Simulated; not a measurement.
## SiMo₅: which arrangement of Si and Mo?

All numbers below come from DFT PBE, scalar-relativistic, plane waves, PAW. All cells share a 420 eV cutoff and Γ-centred k meshes spaced about 0.3 Å⁻¹ or finer (0.25 for metals, 2π included). No spin polarisation.

All energies are static (0 K, no zero-point motion). Each row is a relaxed arrangement of Si and Mo on shared sites of the bcc type. The column n gives the unlike atoms among the 8 nearest shared sites, averaged over those sites; energies count from the lowest row.

| row | space group | source | atoms | n (of 8) | V (Å³/atom) | gap on mesh (eV) | ΔE (meV/atom) |
| --- | --- | --- | --- | --- | --- | --- | --- |
| 1 | Cmmm (No. 65) | invented | 6 | 1.33 | 15.34 | 0 | 67 |
| 2 | P-3m1 (No. 164) | invented | 6 | 2.67 | 15.18 | 0 | 0 |
| 3 | P4/mmm (No. 123) | invented | 6 | 2.67 | 15.22 | 0 | ? |

The cell of row 3:

```yaml
crystal:
  lattice:
    - [3.17749, 0.00000, 0.00000]
    - [0.00000, 3.17749, 0.00000]
    - [0.00000, 0.00000, 9.04712]
  atoms:
    - { symbol: Si, position: [0.00000, 0.00000, 0.00000] }
    - { symbol: Mo, position: [0.00000, 0.00000, 0.67215] }
    - { symbol: Mo, position: [0.50000, 0.50000, 0.84194] }
    - { symbol: Mo, position: [0.00000, 0.00000, 0.32785] }
    - { symbol: Mo, position: [0.50000, 0.50000, 0.15806] }
    - { symbol: Mo, position: [0.50000, 0.50000, 0.50000] }
```

Q: Estimate the missing energy, and say where the row ranks.

A: 29 meV/atom, above row 2 and below row 1. The energy falls with n on the whole, though n alone doesn't fix it. Rows 2 and 3 share n and still differ by 29 meV/atom, so farther pairs, strain or a change of electronic state count too. Row 3: Si has 8 Mo at 2.66 Å, 2 Mo at 2.97 Å and 4 Si at 3.18 Å; Mo on a site of symmetry 4mm is surrounded by 8 Mo at 2.72–2.73 Å, 1 Si at 2.97 Å and 5 Mo at 3.11–3.18 Å; Mo on a second site of symmetry 4mm has 4 Si at 2.66 Å, 5 Mo at 2.72–2.86 Å and 5 Mo at 3.09–3.18 Å; Mo on a site of symmetry 4/mmm is surrounded by 8 Mo at 2.73 Å and 6 Mo at 3.09–3.18 Å.

The k mesh leaves some 4 meV/atom of noise in the energy of each metallic cell. Only small cells were tried. Some types were kept out of the candidates beforehand, so the set may lack a known form.

Wall times, where recorded: PBE cell relaxation (6 runs, 6 atoms), 15 s to 2.5 min each on one thread; PBE phonon run, 12 min on 3 threads. They ran on Intel Xeon at 2.7 GHz. Launch command of the longest: `dft run input.yaml --threads 3 --pin off --max-ram 7680MiB --backend cpu --events-out ev --progress --plain --runs-dir out`. This isn't a like-for-like benchmark. The hosts were shared with other jobs. The program was a development build.
